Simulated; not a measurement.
Relaxing SnH3

All numbers below come from DFT PBE, scalar-relativistic, plane waves, PAW.

The start puts SnH3 on the Na3As structure type (P6_3/mmc, No. 194), with Sn in place of As, H in place of Na, at a guessed volume.

The final relaxation ran on this input, with the default PAW datasets:

```yaml
crystal:
  lattice:
    - [3.8367002857, 0.0, 0.0]
    - [-1.9183501429, 3.3226799142, 0.0]
    - [0.0, 0.0, 6.2990616533]
  atoms:
    - { symbol: Sn, position: [0.3333333333, 0.6666666667, 0.25] }
    - { symbol: Sn, position: [0.6666666667, 0.3333333333, 0.75] }
    - { symbol: H, position: [0.0, 0.0, 0.25] }
    - { symbol: H, position: [0.0, 0.0, 0.75] }
    - { symbol: H, position: [0.3333333333, 0.6666666667, 0.5519842146] }
    - { symbol: H, position: [0.6666666667, 0.3333333333, 0.0519842146] }
    - { symbol: H, position: [0.3333333333, 0.6666666667, 0.9480157854] }
    - { symbol: H, position: [0.6666666667, 0.3333333333, 0.4480157854] }
basis:
  ecutwfc: 420
kpoints:
  mp_grid: { grid: [12, 12, 6] }
hamiltonian:
  xc: pbe
scf:
  occupations: { method: gaussian, width: 0.1 }
output:
  forces: true
  stress: true
  eigenvalues: true
relax:
  adjacent_minimum: "off"
  f_tol: 0.01
  max_steps: 80
  cell: { stress_tol: 0.05 }
```

Launched as:

```bash
dft run input.yaml --threads 1 --pin off --max-ram 2560MiB --backend cpu --events-out ev --progress --plain --runs-dir out
```

It took 55 s on 1 thread of Arm Neoverse V1 (shared host), peak memory 0.42 GiB.

End of the output:

```
SCF converged after 5 iterations
Free energy (F): -12139.087658 eV
Harris-Foulkes:  -12139.087658 eV  (|F-HF|=3.64e-11)
Internal energy: -12139.079201 eV  (E = F + TS)
E sigma→0 (E₀):  -12139.083429 eV
Entropy (-TS):   -0.008457 eV (-1.057 meV/atom)
Fermi energy:    7.496714 eV
--- Per-component energies (eV) ---
  E_band       = -251.402380
  E_kinetic    = 450.359974
  E_local      = -2024.513413  (includes V_loc(G=0)·N_el)
  E_nonlocal   = -55.968778
  E_hartree    = 1176.845670
  E_xc         = -816.684345
  E_vxc        = -258.929799  (∫ρ·V_xc dr)
  E_paw        = -8276.911139  (= ΣΔE_a)
  E_vpaw       = -716.035485  (= ΣTr[D̂ρ^β])
  E_aug_tail   = -0.006262  (compensation charges beyond the density's cutoff)
  E_ewald      = -2592.200907
  E_smearing   = -0.008457  (= −TS)
  E_closure    = 0.000000  (closes the sum)
  Σ components = -12139.087658   (vs F -12139.087658, Δ=0.00e0)
--- Forces (eV/Å), atoms counted from 1 ---
  atom   1  Sn     0.00000000     0.00000000     0.00000000
  atom   2  Sn     0.00000000     0.00000000     0.00000000
  atom   3  H      0.00000000     0.00000000     0.00000000
  atom   4  H      0.00000000     0.00000000     0.00000000
  atom   5  H      0.00000000     0.00000000     0.00120479
  atom   6  H      0.00000000     0.00000000     0.00120479
  atom   7  H      0.00000000     0.00000000    -0.00120479
  atom   8  H      0.00000000     0.00000000    -0.00120479
  max |Σ_I F_I| component: 2.91e-17 eV/Å
--- Stress (GPa, compression-positive) ---
       -0.002850       0.000000       0.000000
        0.000000      -0.002850       0.000000
        0.000000       0.000000       0.016794
  P = ⅓ Tr σ = 0.0037 GPa (0.037 kbar)
--- Relaxed structure (5 steps of the walk, 5 accepted, 1 SCFs on fresh bases) ---
  F+E_penalty+E_count = -12139.08765779 eV   max|allowed force component| = 1.205e-3 eV/Å   (the final SCF, on the basis selected at the relaxed cell)
  cell:  # Å, volume = 80.5494 Å³
    - [3.822408, 0.000000, 0.000000]
    - [-1.911204, 3.310302, 0.000000]
    - [0.000000, 0.000000, 6.365866]
  atoms:
    - { symbol: Sn, position: [0.333333, 0.666667, 0.25] }
    - { symbol: Sn, position: [0.666667, 0.333333, 0.75] }
    - { symbol: H, position: [0.000000, 0.000000, 0.25] }
    - { symbol: H, position: [0.000000, 0.000000, 0.75] }
    - { symbol: H, position: [0.333333, 0.666667, 0.547296] }
    - { symbol: H, position: [0.666667, 0.333333, 0.047296] }
    - { symbol: H, position: [0.333333, 0.666667, 0.952704] }
    - { symbol: H, position: [0.666667, 0.333333, 0.452704] }
```

Total energies depend on the potentials used, so only differences within one code and one set of settings carry meaning.

The result has space group P6_3/mmc (No. 194). Sn is coordinated by 2 H at 1.89 Å; H on Wyckoff site b (2 atoms of the primitive cell) is coordinated by 3 Sn at 2.21 Å; H on Wyckoff site f (4 atoms of the primitive cell) has 1 Sn at 1.89 Å.

Against the elements it lies at 0.57 eV/atom. Energies over the elements count from the elements' standard structures at the same level (H₂ as a molecule), with no empirical corrections.

The k mesh leaves about 4 meV/atom of noise in metals.

Symmetry constrained the relaxation, so the result can be a saddle point.